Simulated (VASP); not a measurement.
# BAs: G0W0 on PBE

BAs, F-43m (no. 216), 2 atoms in the cell. PBE, GW; PAW potentials As_GW, B_GW (PBE set).

GW scheme: G0W0; Iterations: 1; Orbital cutoff (eV): 350; Response cutoff (eV): 300; Empty bands, in units of the plane waves under the response cutoff: 0.8; Frequency points: 64.

## Input

INCAR.step1:
```
SYSTEM = BAs
PREC = Accurate
ENCUT = 350
ISMEAR = 0
SIGMA = 0.05
LASPH = .TRUE.
LREAL = .FALSE.
GGA = PE
ALGO = Normal
EDIFF = 1E-8
NELM = 150
LWAVE = .TRUE.
LCHARG = .FALSE.
```

INCAR.step2, as INCAR.step1 but for:
```
- ALGO = Normal
- NELM = 150
+ ALGO = Exact
+ NELM = 1
+ ISTART = 1
+ NBANDS = 260
+ LOPTICS = .TRUE.
```

INCAR.step3:
```
SYSTEM = BAs
PREC = Accurate
ENCUT = 350
ISMEAR = 0
SIGMA = 0.05
LASPH = .TRUE.
LREAL = .FALSE.
GGA = PE
ALGO = EVGW0
NBANDS = 260
NBANDSGW = 8
ENCUTGW = 300
NOMEGA = 64
PRECFOCK = Normal
ISTART = 1
LWAVE = .FALSE.
LCHARG = .FALSE.
NELMGW = 1
OMEGAMAX = 30
```

KPOINTS:
```
Automatic mesh
0
Gamma
  6 6 6
  0 0 0
```

POSCAR:
```
BAs
1.0
    0.0000000000      2.3885000000      2.3885000000
    2.3885000000      0.0000000000      2.3885000000
    2.3885000000      2.3885000000      0.0000000000
As B
1 1
Direct
    0.7500000000      0.7500000000      0.7500000000
    0.0000000000      0.0000000000      0.0000000000
```

Commands (each step's output is kept before the next begins):
```
cat potpaw_PBE.64/As_GW/POTCAR potpaw_PBE.64/B_GW/POTCAR > POTCAR
cp INCAR.step1 INCAR
mpirun -np 4 vasp_std > vasp.out
cp INCAR.step2 INCAR
mpirun -np 4 vasp_std > vasp.out
cp INCAR.step3 INCAR
mpirun -np 4 vasp_std > vasp.out
```

## Result

- Quasiparticle gap on the mesh (eV): 1.95
- Gap of the starting point on the mesh (eV): 1.27
- Quasiparticle gap at the zone centre (eV): 4.15
- Starting gap at the zone centre (eV): 3.27
- Correction of the gap between the band edges on the mesh (eV): 0.68
- Shift of the valence top (eV): -0.67
- Shift of the conduction bottom (eV): 0.01
- Z of the valence top at the zone centre: 0.79

Levels near the gap:

| k point | band | start (eV) | quasiparticle (eV) |
|---|---|---|---|
| 0 0 0 | 1 | -9.24 | -10.13 |
| 0 0 0 | 2 | 6.17 | 5.50 |
| 0 0 0 | 3 | 6.17 | 5.50 |
| 0 0 0 | 4 | 6.17 | 5.50 |
| 0 0 0 | 5 | 9.44 | 9.65 |
| 0 0 0 | 6 | 9.44 | 9.65 |
| 0 0 0 | 7 | 9.44 | 9.65 |
| 0 0 0 | 8 | 10.83 | 11.23 |
| 0.3333 0.3333 0 | 1 | -6.89 | -7.73 |
| 0.3333 0.3333 0 | 2 | 0.22 | -0.61 |
| 0.3333 0.3333 0 | 3 | 2.71 | 1.94 |
| 0.3333 0.3333 0 | 4 | 2.71 | 1.94 |
| 0.3333 0.3333 0 | 5 | 7.44 | 7.45 |
| 0.3333 0.3333 0 | 6 | 9.29 | 9.32 |
| 0.3333 0.3333 0 | 7 | 15.31 | 15.59 |
| 0.3333 0.3333 0 | 8 | 15.31 | 15.59 |

VASP 6.6.1 took 122 s on 4 cores (Intel Xeon 6975P-C (Granite Rapids)), a shared host.
